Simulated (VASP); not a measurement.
A VASP 6.6.1 single-point calculation on Na2S

INCAR

```
ISIF = 2
ISMEAR = -1
SIGMA = 0.02
GGA = PE
IBRION = -1
LREAL = .FALSE.
EDIFF = 1E-7
LASPH = .TRUE.
NBANDS = 17
LCHARG = .FALSE.
ENCUT = 520
LWAVE = .FALSE.
PREC = Accurate
NSW = 0
NELM = 120
```

KPOINTS

```
KPOINTS created by Atomic Simulation Environment
0
Monkhorst-Pack
8 8 8
0 0 0
```

POSCAR

```
S  Na
 1.0000000000000000
     0.0000000000000000    3.2391552886000001    3.2635710319000002
     3.2391552886000001    0.0000000000000000    3.2635710319000002
     3.2391552886000001    3.2391552886000001    0.0000000000000000
 S   Na
   1   2
Cartesian
  0.0000000000000000  0.0000000000000000  0.0000000000000000
  1.6195776443000001  1.6195776443000001  1.6317855159500001
  4.8587329329000006  4.8587329329000006  4.8953565478500014
```

The recommended PBE PAW datasets give the neutral cell 20 valence electrons.

Command

```
mpirun -np 1 vasp_std
```

Q: Predict the outcome of this run.

A: It converged. Results: gap between bands v and c on the k mesh 2.69 eV; least direct gap on the k mesh 2.69 eV; pressure 1.0 GPa. Band v is the last that the valence electrons fill when counted band by band, and c is the next.

OSZICAR

```
N       E                     dE             d eps       ncg     rms          rms(c)
DAV:   1     0.148983931035E+03    0.14898E+03   -0.10336E+04  4897   0.122E+03
DAV:   2     0.341199254702E+00   -0.14864E+03   -0.14415E+03  5270   0.327E+02
DAV:   3    -0.106106986328E+02   -0.10952E+02   -0.10892E+02  6012   0.879E+01
DAV:   4    -0.108096359274E+02   -0.19894E+00   -0.19869E+00  6055   0.127E+01
DAV:   5    -0.108136658053E+02   -0.40299E-02   -0.40291E-02  6432   0.177E+00    0.372E+00
DAV:   6    -0.100107775625E+02    0.80289E+00   -0.15826E+00  6920   0.554E+00    0.299E+00
DAV:   7    -0.995721039092E+01    0.53567E-01   -0.24609E-01  6094   0.209E+00    0.196E+00
DAV:   8    -0.996664137061E+01   -0.94310E-02   -0.19291E-02  5204   0.112E+00    0.577E-01
DAV:   9    -0.996652149302E+01    0.11988E-03   -0.33144E-04  6724   0.139E-01    0.532E-01
DAV:  10    -0.996823813680E+01   -0.17166E-02   -0.80371E-03  5056   0.477E-01    0.550E-01
DAV:  11    -0.996804034262E+01    0.19779E-03   -0.41925E-04  5487   0.122E-01    0.251E-01
DAV:  12    -0.996802092170E+01    0.19421E-04   -0.10017E-04  5317   0.467E-02    0.816E-02
DAV:  13    -0.996802987844E+01   -0.89567E-05   -0.14316E-04  5267   0.640E-02    0.461E-02
DAV:  14    -0.996802828500E+01    0.15934E-05   -0.97293E-06  5447   0.172E-02    0.183E-02
DAV:  15    -0.996802834249E+01   -0.57491E-07   -0.13536E-06  6031   0.518E-03    0.116E-03
DAV:  16    -0.996802835286E+01   -0.10371E-07   -0.94408E-08  5131   0.172E-03
   1 F= -.99680284E+01 E0= -.99680284E+01  d E =-.232713E-10
```

The shifted mesh misses Γ, so a band edge there is missed.

On sound settings PBE gives a gap of 2.55 eV on its mesh and a pressure of 1.0 GPa for the intended cell.

The VASP run behind this (3 atoms in its input) took 2.7 min of wall time on one MPI rank of Intel Xeon Platinum 8488C. The host was shared with other jobs.
